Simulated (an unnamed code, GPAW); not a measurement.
# ScAlN2 with GLLB-SC from a Python script

These are simulated results from GPAW 26.7.0, not measurements. The cell was built from a prototype and was relaxed with r2SCAN in plane waves (unnamed code). It may be hypothetical. All runs are without spin polarisation.

Space group P4/mmm (No. 123), tetragonal; a = 3.045 Å, c = 4.319 Å in the conventional setting, 10.01 Å³ an atom. Sc is surrounded by 6 N at 2.15–2.16 Å; N is surrounded by 4 Al at 2.15 Å and 2 Sc at 2.16 Å; Al is surrounded by 6 N at 2.15–2.16 Å; N is surrounded by 4 Sc at 2.15 Å and 2 Al at 2.16 Å.

GLLB-SC is a model potential. Its fundamental gap is the Kohn-Sham gap plus a derivative discontinuity, which the script evaluates at the band edges among the listed k points. Its total energy isn't variational and serves nothing here.

run.py reads:

```python
import json
from ase import Atoms
from gpaw import GPAW, PW, FermiDirac

atoms = Atoms(['Sc', 'N', 'Al', 'N'],
              cell=[[3.044609, 0.0, 0.0], [0.0, 3.044609, 0.0], [0.0, 0.0, 4.318981]],
              scaled_positions=[[-0.0, 0.0, 0.0], [-0.0, 0.0, 0.5], [0.5, 0.5, 0.5], [0.5, 0.5, 0.0]],
              pbc=True)
calc = GPAW(mode=PW(400), xc='GLLBSC', kpts={'size': (6, 6, 4), 'gamma': True},
            occupations=FermiDirac(0.02), maxiter=100, legacy_gpaw=True, txt='gpaw.txt')
atoms.calc = calc
res = {'energy': atoms.get_potential_energy(force_consistent=True)}
res['electrons'] = calc.get_number_of_electrons()
res['k'] = calc.get_ibz_k_points().tolist()
res['levels'] = [calc.get_eigenvalues(kpt=i).tolist() for i in range(len(res['k']))]
points = [[0.0, 0.0, 0.0], [0.0, 0.5, 0.0], [0.5, 0.5, 0.0], [0.0, 0.0, 0.5], [0.0, 0.5, 0.5], [0.5, 0.5, 0.5]]
bands = calc.fixed_density(kpts=points, symmetry='off', nbands=round(res['electrons']) // 2 + 6, convergence={'bands': -2}, txt='bands.txt')
res['points'] = [bands.get_eigenvalues(kpt=i).tolist() for i in range(len(points))]
homo, lumo = bands.get_homo_lumo()
potential = calc.hamiltonian.xc.response.calculate_discontinuity_potential(homo, lumo)
res['discontinuity'] = bands.hamiltonian.xc.response.calculate_discontinuity(potential)
json.dump(res, open('results.json', 'w'))
print('free energy (eV):', round(res['energy'], 5))
```

Command: `python run.py`.

The log gpaw.txt, trimmed of paths, versions and times, then the last line on the terminal. An iter line gives the energy in eV and the logarithms of the changes of orbitals (plane waves alone) and density (c: converged):

```
___ ___ ___ _ _ _
 |   |   |_  | | | |

 | | | | | . | | | |

 |__ |  _|___|_____|  26.7.0
 |___|_|

Input parameters:
  kpts: {gamma: True,
         size: (6, 6, 4)}
  maxiter: 100
  mode: {ecut: 400.0,
         name: pw}
  occupations: {fixmagmom: False,
                name: fermi-dirac,
                width: 0.02}
  xc: GLLBSC

System changes: positions, numbers, cell, pbc, initial_charges, initial_magmoms

Initialize ...

species:
  Sc:
    name:    Scandium
    Z:       21.0
    valence: 11
    core:    10
    charge:  0.0  # [|e|]
    compensation charges:
      type: gauss
      rc: 0.39  # [Å]
      lmax: 2
    cutoffs:
      filter: 2.14  # [Å]
      core: 1.08  # [Å]
    projectors
    | kind |    occ | energy [eV] | rcut [Å] |

    |------|--------|-------------|----------|

    |   3s |  2.000 |     -54.858 |    1.228 |

    |   4s |  2.000 |      -4.255 |    1.228 |

    |   3p |  6.000 |     -33.283 |    1.281 |

    |   4p |  0.000 |      -1.404 |    1.281 |

    |   3d |  1.000 |      -2.628 |    1.196 |

    |    d |        |      24.584 |    1.196 |

    Using partial waves for Sc as LCAO basis

  N:
    name:    Nitrogen
    Z:       7.0
    valence: 5
    core:    2
    charge:  0.0  # [|e|]
    compensation charges:
      type: gauss
      rc: 0.18  # [Å]
      lmax: 2
    cutoffs:
      filter: 1.11  # [Å]
      core: 0.96  # [Å]
    projectors
    | kind |    occ | energy [eV] | rcut [Å] |

    |------|--------|-------------|----------|

    |   2s |  2.000 |     -22.351 |    0.603 |

    |   2p |  3.000 |     -10.227 |    0.529 |

    |    s |        |       4.860 |    0.603 |

    |    p |        |      16.985 |    0.529 |

    |    d |        |       0.000 |    0.577 |

    Using partial waves for N as LCAO basis

  Al:
    name:    Aluminium
    Z:       13.0
    valence: 3
    core:    10
    charge:  0.0  # [|e|]
    compensation charges:
      type: gauss
      rc: 0.34  # [Å]
      lmax: 2
    cutoffs:
      filter: 1.91  # [Å]
      core: 2.36  # [Å]
    projectors
    | kind |    occ | energy [eV] | rcut [Å] |

    |------|--------|-------------|----------|

    |   3s |  2.000 |      -7.950 |    1.085 |

    |   3p |  1.000 |      -3.225 |    1.085 |

    |    s |        |      19.261 |    1.085 |

    |    p |        |      23.986 |    1.085 |

    |    d |        |       0.000 |    1.085 |

    Using partial waves for Al as LCAO basis

Reference energy: -30304.835137  # eV

Spin-paired calculation

Convergence criteria:
 Maximum [total energy] change in last 3 cyles: 0.0005 eV / valence electron
 Maximum integral of absolute [dens]ity change: 0.0001 electrons / valence electron
 Maximum integral of absolute [eigenst]ate change: 4e-08 eV^2 / valence electron
 Maximum number of scf [iter]ations: 100
 (Square brackets indicate name in SCF output, whereas a 'c' in
 the SCF output indicates the quantity has converged.)

Symmetries present (total): 16

  ( 1  0  0)  ( 1  0  0)  ( 1  0  0)  ( 1  0  0)  ( 0  1  0)  ( 0  1  0)
  ( 0  1  0)  ( 0  1  0)  ( 0 -1  0)  ( 0 -1  0)  ( 1  0  0)  ( 1  0  0)
  ( 0  0  1)  ( 0  0 -1)  ( 0  0  1)  ( 0  0 -1)  ( 0  0  1)  ( 0  0 -1)

  ( 0  1  0)  ( 0  1  0)  ( 0 -1  0)  ( 0 -1  0)  ( 0 -1  0)  ( 0 -1  0)
[... 40 lines left out ...]
  Fine grid: 30*30*40 grid
  Total Charge: 0.000000

Density mixing:
  Method: separate
  Backend: msr1
  Linear mixing parameter: 0.05
  old densities: 10
  Width of damping distribution: 1.1
  Damping of long wavelength oscillations: 20

Hamiltonian:
  XC and Coulomb potentials evaluated on a 30*30*40 grid
  Using the GLLBSC Exchange-Correlation functional
  External potential:
    NoExternalPotential

XC parameters: GLLBSC functional being used consists of
  -----------------------------------------------------------------------
  | Weight | Module     | Description                                   |

  -----------------------------------------------------------------------
  |  1.000 | SCREENING  | GGA_X_PBE_SOL with 2 nearest neighbor stencil |

  |  1.000 | RESPONSE   | eps=0.0500 eV                                 |

  |  1.000 | XC         | GGA_C_PBE_SOL with 2 nearest neighbor stencil |

  -----------------------------------------------------------------------

Total number of cores used: 1

Number of atoms: 4
Number of atomic orbitals: 25
Number of bands in calculation: 19
Number of valence electrons: 24
Bands to converge: occupied

... initialized

Initializing position-dependent things.

Density initialized from atomic densities
Creating initial wave functions:
  19 bands from LCAO basis set

   .------.
  /|      |

 * |      |

 | |  Al  |

 N |      |

 | .------.
 |/   N  /
 Sc-----*
Positions:
   0 Sc     0.000000    0.000000    0.000000    ( 0.0000,  0.0000,  0.0000)
   1 N      0.000000    0.000000    2.159490    ( 0.0000,  0.0000,  0.0000)
   2 Al     1.522304    1.522304    2.159490    ( 0.0000,  0.0000,  0.0000)
   3 N      1.522304    1.522304    0.000000    ( 0.0000,  0.0000,  0.0000)

Unit cell:
           periodic     x           y           z      points  spacing
  1. axis:    yes    3.044609    0.000000    0.000000    15     0.2030
  2. axis:    yes    0.000000    3.044609    0.000000    15     0.2030
  3. axis:    yes    0.000000    0.000000    4.318981    20     0.2159

  Lengths:   3.044609   3.044609   4.318981
  Angles:   90.000000  90.000000  90.000000

Effective grid spacing dv^(1/3) = 0.2072

iter:   1   -37.380506
iter:   2   -35.963098   -0.66  -0.75
iter:   3   -28.236876   +0.61  -0.78
iter:   4   -28.462834   -0.45  -1.41
iter:   5   -29.296201   -0.94  -1.47
iter:   6   -28.105304   -1.19  -1.34
iter:   7   -27.913379   -1.28  -2.03
iter:   8   -28.004456   -1.88  -2.10
iter:   9   -28.001839   -2.52  -2.74
iter:  10   -28.011424c  -2.95  -3.00
iter:  11   -28.008899c  -3.50  -3.46
iter:  12   -28.009416c  -3.72  -4.02c
iter:  13   -28.008467c  -3.88  -4.24c
iter:  14   -28.009206c  -3.98  -4.39c
iter:  15   -28.008890c  -4.06  -4.48c
iter:  16   -28.008777c  -4.14  -5.01c
iter:  17   -28.008809c  -4.21  -5.11c
iter:  18   -28.008947c  -4.28  -5.15c
iter:  19   -28.008919c  -4.36  -5.74c
iter:  20   -28.008919c  -4.43  -6.04c
iter:  21   -28.008924c  -4.50  -5.99c
iter:  22   -28.008946c  -4.57  -6.26c
iter:  23   -28.008926c  -4.64  -6.18c
iter:  24   -28.008899c  -4.71  -6.56c
iter:  25   -28.008928c  -4.78  -6.48c
iter:  26   -28.008932c  -4.85  -6.57c
iter:  27   -28.008931c  -4.92  -6.68c
iter:  28   -28.008929c  -4.99  -6.67c
iter:  29   -28.008931c  -5.06  -7.05c
iter:  30   -28.008929c  -5.13  -6.97c
iter:  31   -28.008928c  -5.21  -7.17c
iter:  32   -28.008927c  -5.28  -7.62c
iter:  33   -28.008928c  -5.35  -7.54c
iter:  34   -28.008927c  -5.42  -7.46c
iter:  35   -28.008928c  -5.50  -7.38c
iter:  36   -28.008927c  -5.57  -7.30c
iter:  37   -28.008928c  -5.68  -7.22c
iter:  38   -28.008928c  -5.93  -7.14c
iter:  39   -28.008928c  -6.27  -7.06c
iter:  40   -28.008928c  -6.42  -6.98c
iter:  41   -28.008928c  -6.58  -6.90c
iter:  42   -28.008928c  -6.72  -6.82c
iter:  43   -28.008928c  -6.79  -6.74c
iter:  44   -28.008928c  -6.83  -6.66c
iter:  45   -28.008929c  -6.90  -6.55c
iter:  46   -28.008929c  -6.94  -6.51c
iter:  47   -28.008928c  -6.97  -6.48c
iter:  48   -28.008928c  -7.03  -6.56c
iter:  49   -28.008928c  -7.07  -6.57c
iter:  50   -28.008928c  -7.11  -6.58c
iter:  51   -28.008928c  -7.19  -6.58c
iter:  52   -28.008928c  -7.23  -6.56c
iter:  53   -28.008928c  -7.28  -6.69c
iter:  54   -28.008928c  -7.31  -6.61c
iter:  55   -28.008927c  -7.33  -6.73c
iter:  56   -28.008926c  -7.35  -6.93c
iter:  57   -28.008926c  -7.38  -7.40c
iter:  58   -28.008926c  -7.43c -8.12c

Converged after 58 iterations.

Energy contributions relative to reference atoms: (reference = -30304.835137)

Kinetic:        +18.990525
Potential:      -11.376488
External:        +0.000000
XC:             -35.497010
Entropy (-ST):   -0.000000
Local:           -0.125953
SIC:             +0.000000
--------------------------
Free energy:    -28.008926
Extrapolated:   -28.008926

GLLBSC response reference energy: 7.94617 eV (from HOMO)

Showing only first 2 kpts
 Kpt  Band  Eigenvalues  Occupancy
  0    10      7.94617    2.00000
  0    11      7.94617    2.00000
  0    12      9.46033    0.00000
  0    13     10.86779    0.00000

  1    10      7.66821    2.00000
  1    11      7.66821    2.00000
  1    12      9.59963    0.00000
  1    13     12.13893    0.00000

Fermi level: 8.96151

Gap: 1.514 eV
Transition (v -> c):
  (s=0, k=0, n=11, [0.00, 0.00, 0.00]) -> (s=0, k=0, n=12, [0.00, 0.00, 0.00])
No difference between direct/indirect transitions

free energy (eV): -28.00893
```

The gap in the log is over the mesh alone; results.json adds the listed points. GLLB-SC gives a gap of 2.03 eV (1.514 eV Kohn-Sham over the listed points plus 0.512 eV discontinuity). On the same cell, plane-wave PBE (unnamed code, 8×8×6 k points and the special points) gives a gap of 0.71 eV and r2SCAN a gap of 1.13 eV; on shared hosts these took about 3.4 and 7.7 core-seconds on the 4-atom cell. Semilocal gaps usually lie below measured ones.
